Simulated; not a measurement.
All cells below were computed with r2SCAN (plane-wave PAW, no spin polarisation, atoms fixed as given).

Task: Rank them by pressure, from most stretched to most compressed.
A.
RbAg (500 eV, 3×3×3 mesh on the cell that ran, as a rule the primitive one, fermi-dirac 0.1 eV)
```cif
data_structure
_symmetry_space_group_name_H-M 'P 1'
_symmetry_Int_Tables_number 1
_cell_length_a 6.7017
_cell_length_b 6.8746
_cell_length_c 7.1796
_cell_angle_alpha 106.080
_cell_angle_beta 101.870
_cell_angle_gamma 92.790
_cell_volume 309.07
loop_
_atom_site_label
_atom_site_type_symbol
_atom_site_fract_x
_atom_site_fract_y
_atom_site_fract_z
_atom_site_occupancy
Ag1 Ag 0.19800 0.10100 0.28600 1
Ag2 Ag 0.80200 0.89900 0.71400 1
Rb1 Rb 0.67500 0.79400 0.16600 1
Rb2 Rb 0.32500 0.20600 0.83400 1
Ag3 Ag 0.87700 0.30300 0.04900 1
Ag4 Ag 0.12300 0.69700 0.95100 1
Rb3 Rb 0.28100 0.65300 0.48900 1
Rb4 Rb 0.71900 0.34700 0.51100 1
```
B.
LiIn (500 eV, 8×8×8 mesh on the cell that ran, as a rule the primitive one, fermi-dirac 0.1 eV)
Space group P4/mmm (No. 123). a = 3.168 Å, b = 3.168 Å, c = 4.297 Å, α = 90.00°, β = 90.00°, γ = 90.00°
```
atom  site  symmetry       x       y       z
  Li    1d     4/mmm  0.5000  0.5000  0.5000
  In    1a     4/mmm  0.0000  0.0000  0.0000
```
C.
BaTl2MoF6 (500 eV, 7×7×7 mesh on the cell that ran, as a rule the primitive one, fermi-dirac 0.1 eV)
Space group Fm-3m (No. 225). a = 8.982 Å, b = 8.982 Å, c = 8.982 Å, α = 90.00°, β = 90.00°, γ = 90.00°
```tsv
atom	site	symmetry	x	y	z
F	24e	4m.m	0.2270	0.0000	0.0000
Ba	4b	m-3m	0.5000	0.0000	0.0000
Tl	8c	-43m	0.2500	0.7500	0.7500
Mo	4a	m-3m	0.0000	0.0000	0.0000
```

Result: B (-2.4 GPa), A (-0.7 GPa), C (5.8 GPa).

Origins: RbAg, a known structure type with other elements, at an estimated volume; BaTl2MoF6, a known structure type with other elements, at an estimated volume; LiIn, a known structure type with other elements, at an estimated volume. Caveats for one or more cells: the k mesh is coarse if the cell is a metal; many states at the Fermi level without spin polarisation, so a magnetic state may lie lower.

Run times: 3 timed runs behind this (inputs of 4 to 10 atoms) took 72 to 81 s of wall time each, on one thread (processor not recorded). The program was a development build.
